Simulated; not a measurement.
# VClO: reading a single point

```
CELL_PARAMETERS angstrom
7.74554 0.00000 0.00000
-0.06032 -3.52488 0.00000
0.00000 0.00000 16.47281
ATOMIC_POSITIONS crystal
V 0.07826 0.51460 0.05177
V 0.94293 0.00785 0.16356
O 0.94622 0.00867 0.05555
O 0.06529 0.49283 0.16191
Cl 0.31721 0.99202 0.05326
Cl 0.71455 0.47386 0.16819
```

Single point with PBE, with U_eff = 3.14 eV on V d, U_eff = 2.52 eV on O p (atomic projectors), spin-orbit coupling. Cutoff 420 eV, PAW datasets, 3×5×1 (shifted by 0.5, 0, 0 steps) k mesh, gaussian filling (width 0.0227 eV).

Magnetic state (reached from a saved solution, and it need not be the lowest): V1 along (-0.05, 0.98, -0.19), V2 along (-0.06, 0.98, -0.20).

(1) What is the band gap?

(2) Where is the largest force?

(3) Give the spin moments.

(4) Which orbitals make up the band edges?

Origin: a slab in vacuum, so it need not be a known compound. Caveats: the exchange-correlation potential is rough where the density is thin; an odd or shifted mesh can miss the band edges, so this level's true gap may be smaller; atoms or cell far from equilibrium; the SCF threshold is loose for a stress; stress is the mean over slab and vacuum.

## Answers

(1) The gap on the k mesh is 1.21 eV; the mesh may miss the band edges, so the true gap of this level can be smaller.

(2) The largest is on V2: 2.86 eV/Å, components (-2.17, 0.52, 1.79). It makes 130° with the line to a nearest neighbour, O3 at 1.78 Å.

(3) V1 1.83, V2 1.73 μB of spin moment in small spheres round the atoms, which read low; net size 4.00 μB a cell.

(4) Within 0.7 eV of the edges, the states project mainly on V d (67 %), O p (16 %) and Cl p (15 %) below the gap and on V d (80 %) and O p (14 %) above it.

Cost: the run behind this (6 atoms in its input) took 4.1 min on 2 threads (processor not recorded). The program was a development build.
